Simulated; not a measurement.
Computed with an electronic-structure code, DFT PBE, scalar-relativistic, plane waves, PAW. Cutoff 420 eV, Γ-centred meshes of about 0.25 Å⁻¹ or finer for metals and 0.3 Å⁻¹ for insulators (2π included), Gaussian smearing. No spin polarisation.

These are static total energies at zero pressure.

Compare these two cells of B₂Ru₃, each relaxed at this level.

1.

```
B Ru
1.0
    -1.44923    2.50292    3.75619
     1.44923   -2.50292    3.75619
     1.44923    2.50292   -3.75619
B Ru
2 3
Direct
  0.31879 0.50000 0.81879
  0.68121 0.50000 0.18121
  0.00000 0.00000 0.00000
  0.68277 0.18277 0.50000
  0.31723 0.81723 0.50000
```

2.

```
B Ru
1.0
     1.40907    0.81353    8.02088
    -1.40907    0.81353    8.02088
     0.00000   -1.62705    8.02088
B Ru
2 3
Direct
  0.39532 0.39532 0.39532
  0.60468 0.60468 0.60468
  0.00000 0.00000 0.00000
  0.88019 0.88019 0.88019
  0.11981 0.11981 0.11981
```

**Question.** Which would you expect to be lower, and how large is the difference?

**Answer.** Cell 2 is lower, by 20 meV/atom. Cell 1 has space group Immm (No. 71), 10.9 Å³/atom and no gap on its mesh; cell 2 has space group R-3m (No. 166), 11.0 Å³/atom and no gap. Counting B atoms around Ru (those within 1.25 times the shortest such distance or 1.15 times the sum of covalent radii, 1.27 where that leaves under three; a slash parts the counts of unlike sites), cell 1 has Ru 4 and cell 2 has Ru 3/6. Cell 1 holds B–B pairs (shortest 1.81 Å); in cell 2 the shortest B–B distance is 2.82 Å. Both come from trial cells of a structure search, whose lowest cell (P6_3/mmc, 11.0 Å³/atom) lies 104 meV/atom below the lower of the two.

The k mesh leaves some 4 meV/atom of noise in the energy of each metallic cell. Trial moments fell under 0.15 μB along the way in Immm and R-3m; another start might hold them. Cells relaxed within their symmetry can be saddle points. Some candidate types were left out of the draw beforehand, so a known form may be missing.

Wall time of the runs, where recorded: PBE single point (2 runs, 5 atoms), 13 to 19 s each; PBE cell relaxation (3 runs, 5 to 10 atoms), 82 s to 2.1 min each. They ran on one thread of Intel Xeon Platinum 8259CL (Skylake/Cascade Lake). Launch command: `dft run input.yaml --threads 1 --pin off --max-ram 2560MiB --backend cpu --events-out ev --progress --plain --runs-dir out`. The times give a sense of scale, and aren't a controlled comparison. The hosts were shared, so the times are rough. The program was a development build.
